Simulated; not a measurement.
Computed with DFT PBE, scalar-relativistic, plane waves, PAW. Cutoff 420 eV, Γ-centred meshes of about 0.25 Å⁻¹ or finer for metals and 0.3 Å⁻¹ for insulators (2π included), Gaussian smearing. No spin polarisation.

All energies are static (0 K, no zero-point motion).

Compare these two cells of BiP3S2, each relaxed at this level.

A. Space group P4mm (No. 99), tetragonal, a = 3.537 Å, c = 11.553 Å. Bi has 4 P at 2.84 Å, 4 S at 3.42 Å and 4 Bi at 3.54 Å; around P on its first site lie 1 S at 2.00 Å and 4 P at 2.59 Å; around P on its second site lie 4 Bi at 2.84 Å; around P on its third site lie 1 S at 1.96 Å and 4 P at 2.59 Å; S on its first site is surrounded by 1 P at 2.00 Å and 4 Bi at 3.42 Å; 1 more site not described.

B. Space group P-3m1 (No. 164), trigonal, a = 3.471 Å, c = 10.635 Å. Around Bi lie 6 S at 3.17 Å and 6 Bi at 3.47 Å; P on a site of symmetry 3m is surrounded by 3 P at 2.44 Å and 3 S at 2.48 Å; P on a site of symmetry -3m has 6 P at 2.44 Å; S has 3 P at 2.48 Å and 3 Bi at 3.17 Å.

Question: Which form is favoured at zero pressure, and by what margin per atom?

Answer: B is lower, by 76 meV/atom. A has space group P4mm (No. 99), 24.1 Å³/atom and no gap on its mesh; B has space group P-3m1 (No. 164), 18.5 Å³/atom and no gap. The shortest distance is 1.96 Å (P–S) in A and 2.44 Å (P–P) in B. B holds P–P nets (shortest 2.44 Å); in A the shortest P–P distance is 2.59 Å, near bonding range too. Even the lower one lies +0.13 eV/atom against the reference forms of the elements (uncorrected), so neither is stable at this level. Both come from trial cells of a structure search, whose lowest cell (Pc, 21.3 Å³/atom) lies 101 meV/atom below the lower of the two.

No dispersion correction is applied, so the spacing and binding between layers, chains or molecules are poorly described (P4mm), and this can change margins and order among such cells. These runs have no spin–orbit coupling, which can matter for Bi. With atoms moved at random, B (by 101 meV/atom) fell into a lower structure. A had no clear such test and can be a saddle point. Some types were kept out of the candidates beforehand, so the set may lack a known form.

Cost: 3 of the runs behind this (PBE cell relaxation; inputs of 6 to 12 atoms) took 77 s to 11 min of wall time each, on one thread of Intel Xeon 6975P-C (Granite Rapids). Launch command: `dft run input.yaml --threads 1 --pin off --max-ram 2560MiB --backend cpu --events-out ev --progress --plain --runs-dir out`. The hosts were shared with other jobs. The program was a development build.
